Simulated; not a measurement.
A set of 12 reactions (ligand exchange), with CCSD(T)/CBS values in kJ/mol:

```tsv
reaction	ΔE
`S[Si]Cl` + `[SiH3]N[SiH3]` → `[SiH3]N([SiH3])[Si]S` + HCl	37.3
`NC([SiH3])S[SiH3]` + `F[SiH2]P` → `F[SiH2]P[SiH3]` + `NC([SiH3])S`	30.4
`[NH2][V](=[O])([OH])[OH]` + H–F → `[O]=[V]([OH])([OH])[F]` + NH₃	-84.6
`CO[SiH2][SnH3]` + `C[SiH2]N` → `C[SiH2][NH][SnH3]` + `CO[SiH3]`	12.8
`CO[SiH]([SiH3])S` + NH₃ → `N[SiH]([SiH3])S` + CH₃OH	52.7
`O[SiH](F)F` + `O[SiH2]O` → `O[SiH2]O[SiH](F)F` + H₂O	-19.0
`C[O][AlH][SiH2]S` + `N[SiH3]` → `[SiH3]N[SiH2]S` + `C[O][AlH2]`	-61.2
`N#[C][AlH][Cl]` + CH₃NH₂ → `C[NH][AlH][Cl]` + `C#N`	-33.9
`C[SiH]([SiH3])[SiH3]` + `[AsH3]` → `C[SiH]([SiH3])[AsH2]` + SiH₄	-33.1
`F[SiH]([SiH3])[SiH3]` + `OC=S` → `F[SiH]([SiH3])OC=S` + SiH₄	-98.3
`CC(C)(C)[O][Cu]` + `C[Si](C)(C)O` → `C[Si](C)(C)[O][Cu]` + `CC(C)(C)O`	-23.9
`C[SiH2]BO[SiH3]` + `CC(=O)O` → `C[SiH2]OC(C)=O` + `BO[SiH3]`	-115.8
```

Program: an electronic-structure code. Geometries: PBE0-D4/def2-TZVP. ΔE: electronic, gas phase. CCSD(T)/CBS is the MP2 limit (def2-TZVPP, def2-QZVPP) plus CCSD(T) − MP2 in def2-TZVPP, frozen cores. This one scheme is used for every species. Functionals use def2-TZVPP. B3LYP here is the variant with VWN-RPA as its local correlation; programs differ in this. Elements past krypton have def2 core potentials. For As, Sn, V outer-core shells are correlated without core-valence functions, which leaves a few kJ/mol of doubt a bond. Scalar relativity is left out up to krypton. One conformer a species, not always the lowest.

Give the mean, mean absolute and largest difference (level minus CCSD(T)/CBS, kJ/mol) for: PBE-D4, B3LYP-D4, ωB97X-V, B2PLYP, PBE, r2SCAN, B3LYP, HF/def2-TZVPP, MP2/def2-TZVPP, CCSD/def2-TZVPP, HF/def2-QZVPP, MP2/def2-QZVPP, HF/CBS(def2), CCSD/CBS(def2). (Best estimate.)

The program gave:
```tsv
level	mean	mean absolute	largest
PBE-D4	8.7	11.9	25.5
B3LYP-D4	1.2	3.8	-13.8
ωB97X-V	0.6	4.0	-18.9
B2PLYP	0.6	4.0	-13.5
PBE	10.3	14.5	27.3
r2SCAN	3.7	7.6	-22.3
B3LYP	3.8	7.4	21.0
HF/def2-TZVPP	-4.3	10.8	25.4
MP2/def2-TZVPP	-3.1	4.5	-9.7
CCSD/def2-TZVPP	-1.2	2.1	-6.0
HF/def2-QZVPP	-5.2	11.5	25.0
MP2/def2-QZVPP	-3.0	4.4	-8.9
HF/CBS(def2)	-5.4	11.6	25.0
CCSD/CBS(def2)	-0.4	1.4	4.6
```

The largest T1 diagnostic in the set is 0.033, for `[NH2][V](=[O])([OH])[OH]` (customary mark 0.02).

CCSD(T)/CBS is a level of theory with its own doubt, and the functionals carry their triple-zeta basis error, so these figures describe this set and don't rank the functionals.

Wall times of runs on species here (2 to 15 atoms): PBE-D4/def2-TZVPP single point (46 runs), 0.2 to 17 s each on 2 to 4 threads, plus one NVIDIA H100 GPU for 4 of the runs; wB97X-V/def2-TZVPP single point (46 runs), 0.4 to 25 s each on 2 to 4 threads, plus one NVIDIA H100 GPU for 4 of the runs; MP2/def2-QZVPP single point (31 runs), 4.2 to 96 s each on 2 to 4 threads, plus one NVIDIA H100 GPU for 3 of the runs; PBE0-D4/def2-TZVP vibrational analysis (36 runs), 0.8 s to 10 min each on 2 to 4 threads, plus one NVIDIA H100 GPU for 3 of the runs. They ran on various AMD EPYC, Arm Neoverse and Intel Xeon processors (where recorded). Some hosts and some GPUs were shared with other jobs. The program was a development build.
